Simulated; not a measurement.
## Computed properties of Ga2SbP (ordering on zincblende)

All numbers come from a plane-wave code. No spin polarisation. The prototype was imposed, so other structures may be more stable.

Structure: Ga2SbP as one 8-atom ordering (R3m) on the zincblende lattice, at its r2SCAN minimum. Space group R3m (No. 160), trigonal; a = 4.103 Å, c = 40.198 Å in the conventional setting, 24.42 Å³ an atom. P has 4 Ga at 2.35–2.47 Å; P has 4 Ga at 2.37–2.47 Å; Sb has 4 Ga at 2.57–2.66 Å; Sb has 4 Ga at 2.57–2.63 Å; Ga has 4 P at 2.37–2.47 Å; Ga has 3 P at 2.47 Å and 1 Sb at 2.66 Å; Ga has 4 Sb at 2.57–2.63 Å; Ga has 1 P at 2.35 Å and 3 Sb at 2.57 Å.

```cif
data_structure
_symmetry_space_group_name_H-M 'R3m:H'
_symmetry_Int_Tables_number 160
_cell_length_a 4.1034
_cell_length_b 4.1034
_cell_length_c 40.1981
_cell_angle_alpha 90.000
_cell_angle_beta 90.000
_cell_angle_gamma 120.000
_cell_volume 586.18
loop_
_atom_site_label
_atom_site_type_symbol
_atom_site_symmetry_multiplicity
_atom_site_Wyckoff_symbol
_atom_site_fract_x
_atom_site_fract_y
_atom_site_fract_z
_atom_site_occupancy
P1 P 3 a 0.66667 0.33333 0.32991 1
P2 P 3 a 0.00000 0.00000 0.25345 1
Sb1 Sb 3 a 0.33333 0.66667 0.17036 1
Sb2 Sb 3 a 0.66667 0.33333 0.08018 1
Ga1 Ga 3 a 0.00000 0.00000 0.31242 1
Ga2 Ga 3 a 0.33333 0.66667 0.23642 1
Ga3 Ga 3 a 0.66667 0.33333 0.14551 1
Ga4 Ga 3 a 0.00000 0.00000 0.05509 1
```

Relaxed lattice by functional, symmetry kept:

| functional | k mesh | a (Å) | c (Å) | volume (Å³/atom) |
| --- | --- | --- | --- | --- |
| PBE | 6×6×6 | 4.151 | 40.672 | 25.29 |
| r2SCAN | 6×6×6 | 4.103 | 40.198 | 24.42 |

Band edges at fixed r2SCAN geometry:
```json
{"level": "PBE", "k mesh": "8×8×8", "gap (eV)": "none (overlap 0.05)", "kind": "–", "edges": "–", "least direct gap (eV)": "–", "rough cost": "2 core-minutes"}
{"level": "r2SCAN", "k mesh": "8×8×8", "gap (eV)": "none (overlap 0.07)", "kind": "–", "edges": "–", "least direct gap (eV)": "–", "rough cost": "4 core-minutes"}
{"level": "HSE06", "k mesh": "4×4×4", "gap (eV)": "0.17", "kind": "direct", "edges": "Γ", "least direct gap (eV)": "0.17", "rough cost": "23 core-minutes"}
```
All runs use a smearing of 0.02 eV.
Wave cutoffs: 420 eV, 500 eV (r2SCAN).
Costs come from shared machines and give only the order; PBE's includes the band path. The runs had 4 threads of Arm Neoverse V1, on a shared host.

The HSE06 gap is direct at Γ: 0.17 eV.

The levels disagree on the kind of gap: direct with HSE06; no gap with PBE, r2SCAN.

Spin-orbit coupling is left out, which matters wherever the heavy atoms make up the band edges.

Gaps or overlaps of about a tenth of an eV are at the limit of these meshes: between the points read a gap can be smaller or closed.
